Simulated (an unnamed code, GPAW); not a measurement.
## A script for ScAlN₂ (GLLB-SC)

These are simulated results from GPAW 26.7.0, not measurements. The cell was built from a prototype and was relaxed with r2SCAN in plane waves (unnamed code). It may be hypothetical. All runs are without spin polarisation.

Space group P3m1 (No. 156), trigonal; conventional cell a = 3.322 Å, c = 5.167 Å, 12.35 Å³ an atom. Around Al lie 4 N at 1.88–1.98 Å; around Sc lie 4 N at 2.02–2.16 Å; around N lie 1 Al at 1.88 Å and 3 Sc at 2.02 Å; around N lie 3 Al at 1.98 Å and 1 Sc at 2.16 Å.

GLLB-SC is a model potential. Its fundamental gap is the Kohn-Sham gap plus a derivative discontinuity, which the script evaluates at the band edges among the listed k points. Its total energy isn't variational and serves nothing here.

The script, run.py:

```python
import json
from ase import Atoms
from gpaw import GPAW, PW, FermiDirac

atoms = Atoms(['Al', 'Sc', 'N', 'N'],
              cell=[[3.322298, 0.0, -0.0], [-1.661149, 2.877194, -0.0], [-0.0, -0.0, 5.166643]],
              scaled_positions=[[0.333333, 0.666667, -0.001006], [0.666667, 0.333333, 0.4857], [0.333333, 0.666667, 0.36206], [0.666667, 0.333333, 0.903246]],
              pbc=True)
calc = GPAW(mode=PW(400), xc='GLLBSC', kpts={'size': (6, 6, 4), 'gamma': True},
            occupations=FermiDirac(0.02), maxiter=100, legacy_gpaw=True, txt='gpaw.txt')
atoms.calc = calc
res = {'energy': atoms.get_potential_energy(force_consistent=True)}
res['electrons'] = calc.get_number_of_electrons()
res['k'] = calc.get_ibz_k_points().tolist()
res['levels'] = [calc.get_eigenvalues(kpt=i).tolist() for i in range(len(res['k']))]
points = [[0.0, 0.0, 0.0], [0.5, 0.0, 0.0], [0.333333, 0.333333, 0.0], [0.0, 0.0, 0.5], [0.5, 0.0, 0.5], [0.333333, 0.333333, 0.5]]
bands = calc.fixed_density(kpts=points, symmetry='off', nbands=round(res['electrons']) // 2 + 6, convergence={'bands': -2}, txt='bands.txt')
res['points'] = [bands.get_eigenvalues(kpt=i).tolist() for i in range(len(points))]
homo, lumo = bands.get_homo_lumo()
potential = calc.hamiltonian.xc.response.calculate_discontinuity_potential(homo, lumo)
res['discontinuity'] = bands.hamiltonian.xc.response.calculate_discontinuity(potential)
json.dump(res, open('results.json', 'w'))
print('free energy (eV):', round(res['energy'], 5))
```

Command: `python run.py`.

The log gpaw.txt, trimmed of paths, versions and times, then the last line on the terminal. An iter line gives the energy in eV and the logarithms of the changes of orbitals (plane waves alone) and density (c: converged):

```
___ ___ ___ _ _ _
 |   |   |_  | | | |

 | | | | | . | | | |

 |__ |  _|___|_____|  26.7.0
 |___|_|

Input parameters:
  kpts: {gamma: True,
         size: (6, 6, 4)}
  maxiter: 100
  mode: {ecut: 400.0,
         name: pw}
  occupations: {fixmagmom: False,
                name: fermi-dirac,
                width: 0.02}
  xc: GLLBSC

System changes: positions, numbers, cell, pbc, initial_charges, initial_magmoms

Initialize ...

species:
  Al:
    name:    Aluminium
    Z:       13.0
    valence: 3
    core:    10
    charge:  0.0  # [|e|]
    compensation charges:
      type: gauss
      rc: 0.34  # [Å]
      lmax: 2
    cutoffs:
      filter: 1.91  # [Å]
      core: 2.36  # [Å]
    projectors
    | kind |    occ | energy [eV] | rcut [Å] |

    |------|--------|-------------|----------|

    |   3s |  2.000 |      -7.950 |    1.085 |

    |   3p |  1.000 |      -3.225 |    1.085 |

    |    s |        |      19.261 |    1.085 |

    |    p |        |      23.986 |    1.085 |

    |    d |        |       0.000 |    1.085 |

    Using partial waves for Al as LCAO basis

  Sc:
    name:    Scandium
    Z:       21.0
    valence: 11
    core:    10
    charge:  0.0  # [|e|]
    compensation charges:
      type: gauss
      rc: 0.39  # [Å]
      lmax: 2
    cutoffs:
      filter: 2.14  # [Å]
      core: 1.08  # [Å]
    projectors
    | kind |    occ | energy [eV] | rcut [Å] |

    |------|--------|-------------|----------|

    |   3s |  2.000 |     -54.858 |    1.228 |

    |   4s |  2.000 |      -4.255 |    1.228 |

    |   3p |  6.000 |     -33.283 |    1.281 |

    |   4p |  0.000 |      -1.404 |    1.281 |

    |   3d |  1.000 |      -2.628 |    1.196 |

    |    d |        |      24.584 |    1.196 |

    Using partial waves for Sc as LCAO basis

  N:
    name:    Nitrogen
    Z:       7.0
    valence: 5
    core:    2
    charge:  0.0  # [|e|]
    compensation charges:
      type: gauss
      rc: 0.18  # [Å]
      lmax: 2
    cutoffs:
      filter: 1.11  # [Å]
      core: 0.96  # [Å]
    projectors
    | kind |    occ | energy [eV] | rcut [Å] |

    |------|--------|-------------|----------|

    |   2s |  2.000 |     -22.351 |    0.603 |

    |   2p |  3.000 |     -10.227 |    0.529 |

    |    s |        |       4.860 |    0.603 |

    |    p |        |      16.985 |    0.529 |

    |    d |        |       0.000 |    0.577 |

    Using partial waves for N as LCAO basis

Reference energy: -30304.835137  # eV

Spin-paired calculation

Convergence criteria:
 Maximum [total energy] change in last 3 cyles: 0.0005 eV / valence electron
 Maximum integral of absolute [dens]ity change: 0.0001 electrons / valence electron
 Maximum integral of absolute [eigenst]ate change: 4e-08 eV^2 / valence electron
 Maximum number of scf [iter]ations: 100
 (Square brackets indicate name in SCF output, whereas a 'c' in
 the SCF output indicates the quantity has converged.)

Symmetries present (total): 1

  ( 1  0  0)
  ( 0  1  0)
  ( 0  0  1)

144 k-points: 6 x 6 x 4 Monkhorst-Pack grid + [1/12,1/12,1/8]
76 k-points in the irreducible part of the Brillouin zone
       k-points in crystal coordinates                weights
   0:     0.00000000    0.00000000    0.00000000          1/144
   1:     0.00000000    0.00000000    0.25000000          2/144
   2:     0.00000000    0.00000000    0.50000000          1/144
   3:     0.00000000    0.16666667   -0.25000000          2/144
   4:     0.00000000    0.16666667    0.00000000          2/144
   5:     0.00000000    0.16666667    0.25000000          2/144
   6:     0.00000000    0.16666667    0.50000000          2/144
   7:     0.00000000    0.33333333   -0.25000000          2/144
   8:     0.00000000    0.33333333    0.00000000          2/144
   9:     0.00000000    0.33333333    0.25000000          2/144
          ...
  75:     0.50000000    0.50000000    0.50000000          1/144

Wave functions: Plane wave expansion
  Cutoff energy: 400.000 eV
  Number of coefficients (min, max): 876, 917
  Pulay-stress correction: 0.000000 eV/Ang^3 (de/decut=0.000000)
  Using FFTW library
  ScaLapack parameters: grid=1x1, blocksize=None
  Wavefunction extrapolation:
    Improved wavefunction reuse through dual PAW basis

Occupation numbers: Fermi-Dirac:
  width: 0.0200  # eV

Eigensolver
   Davidson(niter=2)

Densities:
  Coarse grid: 16*16*24 grid
  Fine grid: 32*32*48 grid
  Total Charge: 0.000000

Density mixing:
  Method: separate
  Backend: msr1
  Linear mixing parameter: 0.05
  old densities: 10
  Width of damping distribution: 1.1
  Damping of long wavelength oscillations: 20

Hamiltonian:
  XC and Coulomb potentials evaluated on a 32*32*48 grid
  Using the GLLBSC Exchange-Correlation functional
  External potential:
    NoExternalPotential

XC parameters: GLLBSC functional being used consists of
  -----------------------------------------------------------------------
  | Weight | Module     | Description                                   |

  -----------------------------------------------------------------------
  |  1.000 | SCREENING  | GGA_X_PBE_SOL with 2 nearest neighbor stencil |

  |  1.000 | RESPONSE   | eps=0.0500 eV                                 |

  |  1.000 | XC         | GGA_C_PBE_SOL with 2 nearest neighbor stencil |

  -----------------------------------------------------------------------

Total number of cores used: 1

Number of atoms: 4
Number of atomic orbitals: 25
Number of bands in calculation: 19
Number of valence electrons: 24
Bands to converge: occupied

... initialized

Initializing position-dependent things.

Density initialized from atomic densities
Creating initial wave functions:
  19 bands from LCAO basis set
Positions:
   0 Al    -0.000002    1.918130   -0.005198    ( 0.0000,  0.0000,  0.0000)
   1 Sc     1.661151    0.959064    2.509439    ( 0.0000,  0.0000,  0.0000)
   2 N     -0.000002    1.918130    1.870635    ( 0.0000,  0.0000,  0.0000)
   3 N      1.661151    0.959064    4.666750    ( 0.0000,  0.0000,  0.0000)

Unit cell:
           periodic     x           y           z      points  spacing
  1. axis:    yes    3.322298    0.000000   -0.000000    16     0.1798
  2. axis:    yes   -1.661149    2.877194   -0.000000    16     0.1798
  3. axis:    yes   -0.000000   -0.000000    5.166643    24     0.2153

  Lengths:   3.322298   3.322298   5.166643
  Angles:   90.000000  90.000000 120.000004

Effective grid spacing dv^(1/3) = 0.2003

iter:   1   -39.254441
iter:   2   -37.878663   -0.49  -0.67
iter:   3   -27.850538   +0.75  -0.70
iter:   4   -28.414489   -0.03  -1.22
iter:   5   -28.702231   -1.12  -1.40
iter:   6   -27.959143   -1.58  -1.52
iter:   7   -27.831525   -1.64  -1.99
iter:   8   -27.903139   -2.44  -2.40
iter:   9   -27.847969   -2.84  -2.63
iter:  10   -27.852082   -3.28  -2.99
iter:  11   -27.852766c  -3.44  -3.08
iter:  12   -27.847659c  -3.84  -3.35
iter:  13   -27.846223c  -4.04  -3.63
iter:  14   -27.847203c  -4.45  -3.66
iter:  15   -27.847824c  -4.76  -4.13c
iter:  16   -27.848321c  -5.11  -4.05c
iter:  17   -27.848183c  -5.40  -4.93c
iter:  18   -27.848258c  -5.72  -4.85c
iter:  19   -27.848401c  -5.99  -5.04c
iter:  20   -27.848341c  -6.48  -4.94c
iter:  21   -27.848389c  -6.81  -5.36c
iter:  22   -27.848442c  -7.13  -5.62c
iter:  23   -27.848406c  -7.46c -5.54c

Converged after 23 iterations.

Energy contributions relative to reference atoms: (reference = -30304.835137)

Kinetic:        +19.386346
Potential:      -12.805135
External:        +0.000000
XC:             -34.281134
Entropy (-ST):   -0.000000
Local:           -0.148484
SIC:             +0.000000
--------------------------
Free energy:    -27.848406
Extrapolated:   -27.848406

GLLBSC response reference energy: 3.73448 eV (from HOMO)

Showing only first 2 kpts
 Kpt  Band  Eigenvalues  Occupancy
  0    10      3.22879    2.00000
  0    11      3.46517    2.00000
  0    12      7.32731    0.00000
  0    13      9.88591    0.00000

  1    10      3.23145    2.00000
  1    11      3.23149    2.00000
  1    12      8.04996    0.00000
  1    13     10.05132    0.00000

Fermi level: 5.56208

Gap: 3.593 eV
Transition (v -> c):
  (s=0, k=57, n=11, [0.33, 0.33, 0.50]) -> (s=0, k=0, n=12, [0.00, 0.00, 0.00])
Direct/indirect transitions are different
Direct gap: 3.862 eV
Transition at: (s=0, k=0, n=11, [0.00, 0.00, 0.00])

free energy (eV): -27.84841
```

The gap in the log is over the mesh alone; results.json adds the listed points. GLLB-SC gives a gap of 5.22 eV (3.593 eV Kohn-Sham over the listed points plus 1.632 eV discontinuity). On the same cell, plane-wave PBE (unnamed code, 12×12×6 k points and the special points) gives a gap of 3.21 eV and r2SCAN a gap of 3.61 eV; on shared hosts these took about 9.8 and 25 core-seconds on the 4-atom cell. Semilocal gaps usually lie below measured ones.
